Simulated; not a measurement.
# What a trial cell of In₃Se₂ relaxes into

All numbers below come from DFT PBE, scalar-relativistic, plane waves, PAW. Cutoff 420 eV, Gaussian smearing, Γ-centred meshes. Cell and atoms relax first on a coarse mesh, the cell is then made exact in the group found at 0.06 to 0.08 Å, and last on a converged mesh; the steps can't lower the symmetry of their start. No spin polarisation.

The guess for In₃Se₂ was proposed by analogy with related compounds (P-3m1, No. 164). Its size is a guess.

```yaml
crystal:
  lattice:
    - [4.05000, 0.00000, 0.00000]
    - [-2.02500, 3.50740, 0.00000]
    - [0.00000, 0.00000, 8.90000]
  atoms:
    - { symbol: In, position: [0.00000, 0.00000, 0.34500] }
    - { symbol: In, position: [0.00000, 0.00000, 0.65500] }
    - { symbol: In, position: [0.00000, 0.00000, 0.00000] }
    - { symbol: Se, position: [0.33333, 0.66667, 0.20000] }
    - { symbol: Se, position: [0.66667, 0.33333, 0.80000] }
```

Energies over the elements count from the elements' standard structures at the same level, with no fitted energy shifts.

Problem. Describe the relaxed structure.

Solution. The symmetry stays P-3m1 (No. 164). The volume per atom grows by 25.0 %, from 25.3 to 31.6 Å³. The shortest distance goes from 2.67 Å (In–Se) to 2.82 Å (In–Se). The ratio c/a of the conventional cell changes by a factor of 1.17. Conventional cell: a = 4.145 Å, c = 10.617 Å. In on a site of symmetry 3m is surrounded by 3 Se at 2.82 Å, 1 In at 3.12 Å and 1 In at 3.75 Å; In on a site of symmetry -3m is surrounded by 6 Se at 3.29 Å, 2 In at 3.75 Å and 6 In at 4.15 Å; around Se lie 3 In at 2.82 Å and 3 In at 3.29 Å.

```cif
data_structure
_symmetry_space_group_name_H-M 'P-3m1'
_symmetry_Int_Tables_number 164
_cell_length_a 4.1454
_cell_length_b 4.1454
_cell_length_c 10.6171
_cell_angle_alpha 90.000
_cell_angle_beta 90.000
_cell_angle_gamma 120.000
_cell_volume 158.00
loop_
_atom_site_label
_atom_site_type_symbol
_atom_site_symmetry_multiplicity
_atom_site_Wyckoff_symbol
_atom_site_fract_x
_atom_site_fract_y
_atom_site_fract_z
_atom_site_occupancy
In1 In 2 c 0.00000 0.00000 0.35292 1
In2 In 1 a 0.00000 0.00000 0.00000 1
Se1 Se 2 d 0.33333 0.66667 0.21260 1
```

Problem. Give its energy and gap.

Solution. The formation energy is −0.31 eV/atom. The gap on the 12×12×4 mesh of the 5-atom cell is 0 eV (a metal).

The last run used Gaussian smearing of 0.10 eV. An odd number of electrons in the primitive cell allows no gap without spin; a larger cell or a magnetic state could open one. The reference form of Se is held partly by dispersion forces, which this level lacks. Symmetry constrained the relaxation, so the result can be a saddle point. Another cell of the same search, in R-3m, lies 80 meV/atom lower, so this cell isn't the stable form at this level.

Timing: 3 of the runs behind this (PBE cell relaxation; inputs of 5 atoms) took 38 s to 9.4 min of wall time each, on one thread of Arm Neoverse V1. Launch command: `dft run input.yaml --threads 1 --pin off --max-ram 2560MiB --backend cpu --events-out ev --progress --plain --runs-dir out`. The hosts were shared with other jobs. The program was a development build.
